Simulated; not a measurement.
# YSi (CrB type): other levels of theory at one geometry

One table from this session's results is given with a row withheld; the runs are named, their logs left out.

Program: an electronic-structure code. Level of theory: DFT at several levels, plane waves, PAW. These are calculated values, not measurements.

1 further run of the same task is left out (it didn't finish).

## The starting structure

It takes space group Cmcm (No. 63, orthorhombic). The conventional cell has a = 4.282 Å, b = 10.572 Å, c = 3.833 Å, α = 90.00°, β = 90.00°, γ = 90.00°. Y (site symmetry m2m) is surrounded by 7 Si at 2.95 to 3.13 Å. Si (site symmetry m2m) has 2 Si at 2.50 Å and 7 Y at 2.95 to 3.13 Å as nearest neighbours.

Structure file:

```xyz
4
Lattice="2.1408 -5.2861 0.0000 2.1408 5.2861 0.0000 0.0000 0.0000 3.8331" Properties=species:S:1:pos:R:3 pbc="T T T"
Y     2.1408   -3.7996    0.9583
Y     2.1408    3.7996    2.8749
Si    2.1408   -0.8029    0.9583
Si    2.1408    0.8029    2.8749
```

An earlier run at PBE left this cell at 21.689 Å³/atom and 0.00 GPa (10×10×8 mesh), a metal on this mesh.

Levels to run: PBE+SOC; r²SCAN; PBEsol; LDA. Hardware: 2 threads of Arm Neoverse V2, shared host.

The first run:

input.yaml reads:

```yaml
crystal:
  lattice:
    - [2.1408192756, -5.2860695022, 0.0]
    - [2.1408192756, 5.2860695022, 0.0]
    - [0.0, 0.0, 3.8331401313]
  atoms:
    - { symbol: "Y", position: [0.859393591, 0.140606409, 0.25] }
    - { symbol: "Y", position: [0.140606409, 0.859393591, 0.75] }
    - { symbol: Si, position: [0.5759420403, 0.4240579597, 0.25] }
    - { symbol: Si, position: [0.4240579597, 0.5759420403, 0.75] }
basis:
  ecutwfc: 420
  ecutrho_ratio: 4
kpoints:
  mp_grid: { grid: [10, 10, 8] }
hamiltonian:
  xc: pbe
scf:
  occupations: { method: gaussian, width: 0.05 }
output:
  forces: true
  stress: true
  eigenvalues: true
  populations: true
  dos: { projected: true, de: 0.02 }
  write_density: true
  write_potential: true
  elf: true
  volumetric_format: npy
magnetization:
  noncollinear: true
  spin_orbit: true
```

Run with:

```sh
dft run input.yaml --threads 2 --pin off --max-ram 2662MiB --backend cpu --events-out ev --progress --plain --runs-dir out
```

Among the steps run: PBE+SOC; r²SCAN; PBEsol; LDA.

One table of the session follows, with a row left open; its other results are not shown here.

```
  level  pressure (GPa)
    PBE             0.0
    LDA            -4.8
 PBEsol            -2.7
PBE+SOC             0.0
 r²SCAN               ?
```

**Question.** Estimate the row for r²SCAN.

**Answer.** pressure (GPa): 0.1. In the column «pressure (GPa)» it is the highest.

The pressure runs from -4.8 GPa (LDA) to 0.1 GPa (r²SCAN); a negative pressure means that level wants a smaller cell, a positive one a larger cell. Total energies of different levels have different zeros and can't be compared.

Wall times with 4 atoms in the input: PBEsol single point, 7.4 s; LDA single point, 7.7 s; r2SCAN single point, 22 s; PBE single point, 44 s; PBE single point with spin-orbit coupling, 59 s. They ran on 2 threads of Arm Neoverse V2. This isn't a like-for-like benchmark. The machines were shared, so the times are rough. The program was a development build.
